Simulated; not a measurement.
# Two states of FeN

```
Fe N
1.0
     4.25980    2.12990    2.12990
     2.12990    4.25980    2.12990
     2.12990    2.12990    4.25980
Fe N
2 2
Direct
  0.00000 0.00000 0.00000
  0.50000 0.50000 0.50000
  0.25000 0.25000 0.25000
  0.75000 0.75000 0.75000
```

The numbers come from plane-wave PAW DFT: r2SCAN, with U_eff = 2.31 eV on Fe d (all-electron-ortho-atomic projectors), 500 eV, 7×7×7 Γ-centred k points, gaussian occupations (width 0.0174 eV). Nothing was relaxed.

State A: Fe1 up, Fe2 down (collinear spin). State B: Fe1 down, Fe2 down, N3 down, N4 down (collinear spin).

Q: Compare the two self-consistent states.

A: State A is lower by 139.3 meV an atom at zero smearing.

| state | free energy (meV/atom) | largest moment in a small sphere (μB) | net moment (μB/cell) | gap on mesh (eV) | pressure (GPa) | largest force (eV/Å) |
| --- | --- | --- | --- | --- | --- | --- |
| A | 0.0 | 3.79 | 0.00 | 0.50 | 0.2 | 0.00 |
| B | 139.3 | 3.82 | 9.07 | metal | -1.2 | 0.00 |

Origin: a known structure type with other elements, at an estimated volume, so it need not be a known compound. Caveats: gaps of Fe, Co and Ni magnets come out low on these datasets; another magnetic order, which this cell may not hold, can open a gap; the k mesh is coarse if the cell is a metal.

Run times: of two timed runs behind this (inputs of 4 atoms), the shorter took 38 s of wall time and the longer 50 s, on one thread (processor not recorded). The program was a development build.
